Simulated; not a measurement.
The cell of Na4ICl3 is invented: species swapped into a database cell of Mn3B4W (Pm, No. 6), with Cl on the Mn sites, Na on the B sites and I on the W sites. The dimensions are guesses.

```cif
data_structure
_symmetry_space_group_name_H-M 'P 1'
_symmetry_Int_Tables_number 1
_cell_length_a 5.7825
_cell_length_b 4.0446
_cell_length_c 7.6250
_cell_angle_alpha 90.000
_cell_angle_beta 90.336
_cell_angle_gamma 90.000
_cell_volume 178.33
loop_
_atom_site_label
_atom_site_type_symbol
_atom_site_fract_x
_atom_site_fract_y
_atom_site_fract_z
_atom_site_occupancy
Na1 Na 0.11844 0.00000 0.52682 1
Na2 Na 0.38150 0.00000 0.04040 1
Na3 Na 0.90301 0.50000 0.45764 1
Na4 Na 0.60258 0.50000 0.97742 1
I1 I 0.62408 0.00000 0.67524 1
Cl1 Cl 0.87657 0.00000 0.17347 1
Cl2 Cl 0.37524 0.50000 0.32211 1
Cl3 Cl 0.11858 0.50000 0.82689 1
```

All numbers below come from an electronic-structure code, DFT PBE, scalar-relativistic, plane waves, PAW. Cutoff 420 eV, Gaussian smearing, Γ-centred meshes. Cell and atoms relax first on a coarse mesh, the cell is then made exact in the group found at 0.06 to 0.08 Å, and last on a converged mesh; the steps can't lower the symmetry of their start. No spin polarisation.

A guess keeps its type if space group and coordination stay and the shape of the cell changes little (axis ratios within about 15 %, angles within 6°); the volume may change.

**Question.** Does this structure survive the relaxation?

**Answer.** It doesn't keep its type. The symmetry goes from Pm (No. 6) to Pmmm (No. 47). The volume per atom grows by 17.8 %, from 22.3 to 26.3 Å³. The shortest distance goes from 2.43 Å (Na–Na) to 2.80 Å (Na–Cl). Counting neighbours within 15 % of an atom's shortest distance, the start has Cl 7, I 7, Na 2 and the end Cl 6, I 6, Na 6. In detail, at the end Na on a site of symmetry mmm has 2 I at 2.99 Å and 4 Cl at 3.03 Å; around I lie 6 Na at 2.99–3.14 Å; Cl on a site of symmetry mmm has 4 Na at 2.80 Å and 2 Na at 2.99 Å; 3 more sites not described.

```
Na I Cl
1.0
     4.17222    0.00000    0.00000
     0.00000    5.98282    0.00000
     0.00000    0.00000    8.41354
Na I Cl
4 1 3
Direct
  0.00000 0.50000 0.50000
  0.00000 0.50000 0.00000
  0.50000 0.00000 0.77839
  0.50000 0.00000 0.22161
  0.00000 0.00000 0.50000
  0.00000 0.00000 0.00000
  0.50000 0.50000 0.76164
  0.50000 0.50000 0.23836
```

The zero of energy is the elements' standard structures at the same level (Cl₂ as a molecule); no fitted shifts are applied.

**Question.** At what energy does it end?

**Answer.** −1.672 eV/atom. A negative formation energy is needed for stability but isn't enough: competing phases decide.

The last run used a 4×6×4 mesh (in the run's order of axes) for its 8-atom cell and Gaussian smearing of 0.02 eV. Spin–orbit coupling, which can matter for I, is left out. The reference form of I is held partly by dispersion forces, which this level lacks. A later test with randomly moved atoms came back to the same energy, though modes that don't fit the test's cell weren't probed.

Of two of the runs behind this (PBE cell relaxation; inputs of 8 atoms), the shorter took 4.1 min of wall time and the longer 7 min, on one thread of AMD EPYC (Zen 3). Launch command: `dft run input.yaml --threads 1 --pin off --max-ram 2560MiB --backend cpu --events-out ev --progress --plain --runs-dir out`. The hosts were shared, and the program was a development build.
